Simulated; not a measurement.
Level of theory: DFT PBE, scalar-relativistic, plane waves, PAW. Cutoff 420 eV, Γ-centred meshes of about 0.25 Å⁻¹ or finer for metals and 0.3 Å⁻¹ for insulators (2π included), Gaussian smearing. No spin polarisation.

This relaxed HPbNO4 cell comes from a structure search over trial cells.

```
H Pb N O
1.0
     6.85876    0.00000   -0.01491
     0.00000    4.22865    0.00000
    -3.37519    0.00000    7.28194
H Pb N O
2 2 2 8
Direct
  0.22549 0.75000 0.50730
  0.77451 0.25000 0.49270
  0.30229 0.25000 0.28494
  0.69771 0.75000 0.71506
  0.21484 0.75000 0.83567
  0.78516 0.25000 0.16433
  0.33078 0.75000 0.45338
  0.40909 0.75000 0.86901
  0.15508 0.75000 0.96537
  0.07083 0.75000 0.66955
  0.66922 0.25000 0.54661
  0.59091 0.25000 0.13099
  0.84492 0.25000 0.03463
  0.92917 0.25000 0.33045
```

Wave vectors count in units of this cell's reciprocal vectors.

Q: Does it survive phonon and random-displacement tests?

A: No. The phonons on a 1×2×1 q mesh of the computed 14-atom cell go imaginary, to 52i cm⁻¹ at q = (0.00, 0.00, 0.00). With atoms moved at random and symmetry off, it falls by 11 meV/atom into P2_1 (No. 4). Conventional cell: a = 6.427 Å, b = 4.120 Å, c = 8.343 Å, β = 112.2°. H has 1 O at 0.99 Å; Pb has 3 O at 2.40–2.50 Å, 2 O at 2.69–2.79 Å, 2 H at 2.84–2.94 Å and 1 O at 2.95 Å; N has 3 O at 1.25–1.29 Å; around O on its first site lie 1 H at 0.99 Å and 3 Pb at 2.40–2.50 Å; 3 more sites not described.

```
CELL_PARAMETERS angstrom
6.42745 0.00000 0.00000
0.00000 4.12042 0.00000
-3.15584 0.00000 7.72297
ATOMIC_POSITIONS crystal
H 0.20677 0.09635 0.98854
H 0.79324 0.59635 0.01146
Pb 0.51593 0.60545 0.20729
Pb 0.48407 0.10545 0.79271
N 0.90724 0.36591 0.70734
N 0.09276 0.86591 0.29266
O 0.37239 0.09171 0.04373
O 0.08578 0.46208 0.69501
O 0.71885 0.46517 0.60605
O 0.91564 0.16282 0.82676
O 0.62760 0.59171 0.95627
O 0.91422 0.96208 0.30499
O 0.28115 0.96517 0.39395
O 0.08436 0.66282 0.17324
```

Weakly bound directions are ill-defined at this level, which has no dispersion term. Spin–orbit coupling, which can matter for Pb, is left out.

Wall times, where recorded: PBE phonon run, 6.2 min on 15 threads; PBE cell relaxation (2 runs, 14 atoms), 3.3 to 35 min each on one thread. They ran on Intel Xeon Platinum 8375C (Ice Lake). Launch command of the longest: `dft run input.yaml --threads 1 --pin off --max-ram 2816MiB --backend cpu --events-out ev --progress --plain --runs-dir out`. This isn't a like-for-like benchmark. The hosts were shared with other jobs. The program was a development build.
